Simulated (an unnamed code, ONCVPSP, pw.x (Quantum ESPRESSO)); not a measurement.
# Equation-of-state test of one ONCV potential (tungsten)

ONCVPSP 4.0.1.1 (patched build) input, shortened (lines: element, Z, core and valence counts, functional; n l f; lmax; l rc ep ncon nbas qcut; lloc lpopt rc5 dvloc0; l nproj debl; icmod fcfact rcfact), PBEsol, scalar-relativistic:

```
  W 74.00   12    3  -116133      upf
    1    0    2.00
    2    0    2.00
    2    1    6.00
    3    0    2.00
    3    1    6.00
    3    2   10.00
    4    0    2.00
    4    1    6.00
    4    2   10.00
    4    3   14.00
    5    0    2.00
    5    1    6.00
    5    2    4.00
    6    0    1.50
    6    1    0.50
    2
    0    2.65    0.00    5    8    2.00
    1    2.85    0.00    5    9    2.30
    2    1.70    0.00    4    8    5.50
    4    5    1.65    4.00
    0    2    3.50
    1    2    2.10
    2    1    1.40
    0    0.00    0.00
```

Crystal test: bcc W in pw.x 7.5, no spin, 15³ k-points, Fermi–Dirac smearing 0.01 Ry, cutoffs 55/220 Ry. The reference is all-electron LAPW (unnamed code) with the same functional, mesh and smearing; V0 and B0 come from Birch–Murnaghan fits to the pressures at five volumes. Errors are pseudo minus all-electron; Δ is the rms difference of the E(V) curves that follow from these fits, minima aligned, over ±6 % about the mean V0. Mesh and smearing are coarse, so the numbers serve the comparison and aren't converged zero-temperature values; the lattice is a test structure that the element need not adopt.

All-electron: a0 = 3.155 Å (V0 = 15.70 Å³/atom), B0 = 321.1 GPa.

Question: How far does the potential miss the all-electron equation of state?

Answer: mean pressure error (GPa): -3.67; a0 (Å): 3.142; a0 error (%): -0.40; B0 error (%): -6.6; Δ (meV/atom): 13.2. The largest radius (2.85 bohr) exceeds half the bond length (2.58 bohr), so the spheres overlap, which is one possible source of error among others.

```csv
V (Å³/atom),P all-electron (GPa),P pseudo (GPa)
14.903,18.56,12.96
15.295,8.81,4.34
15.687,0.22,-3.30
16.079,-7.35,-10.06
16.471,-14.00,-16.05
```

Question: At the middle volume, how do free energy and pressure move when the wave cutoff is lowered (ecutrho kept at four times it)?

Answer:

```json
{"cutoff (Ry)": "25", "shift of F (meV/atom)": "+284.0", "shift of P (GPa)": "-13.34"}
{"cutoff (Ry)": "33", "shift of F (meV/atom)": "+31.8", "shift of P (GPa)": "-0.55"}
{"cutoff (Ry)": "44", "shift of F (meV/atom)": "+17.5", "shift of P (GPa)": "+0.33"}
```

The run at the middle volume (120 k-points, 9 iterations) took about 7.8 s on one core of a shared host (Neoverse-V2, 32 threads, 247 GiB, load 18).
